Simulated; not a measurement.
Structure optimisation: nickel, dhcp

All numbers below come from an electronic-structure code, DFT, r2SCAN, plane waves (500 eV) with PAW, scalar-relativistic. The PAW files were generated under PBE, with cores re-solved for the functional.

k-point mesh 14×14×4, Fermi-Dirac smearing 0.05 eV, starting moments 0.80 ×2, -0.80 ×2 μB. Cell and atoms relax.

Starting structure:

```xyz
4
Lattice="2.4918 0.0000 0.0000 -1.2459 2.1579 0.0000 0.0000 0.0000 8.1381" Properties=species:S:1:pos:R:3 pbc="T T T"
Ni    0.0000    0.0000    0.0000
Ni    0.0000    0.0000    4.0690
Ni    0.0000    1.4386    2.0345
Ni    1.2459    0.7193    6.1036
```

**Question.** What cell does the relaxation end in?

**Answer.** P6_3/mmc (spin ignored) with a = 2.458 Å, c = 8.063 Å (c/a = 3.280); 10.55 Å³ per atom against 10.94 at the start (-3.6 %).

**Question.** How much energy does the relaxation gain?

**Answer.** 8.5 meV per atom.

**Question.** Which magnetic state does it end in?

**Answer.** ferromagnetic, net 0.76 μB per atom; moments -0.84 ×2, -0.81 ×2 μB.

Run time: the r2SCAN relaxation behind this (4 atoms in its input) took 12 min of wall time on one thread of Intel Xeon Platinum 8259CL (Skylake/Cascade Lake). The host was shared, and the program was a development build.
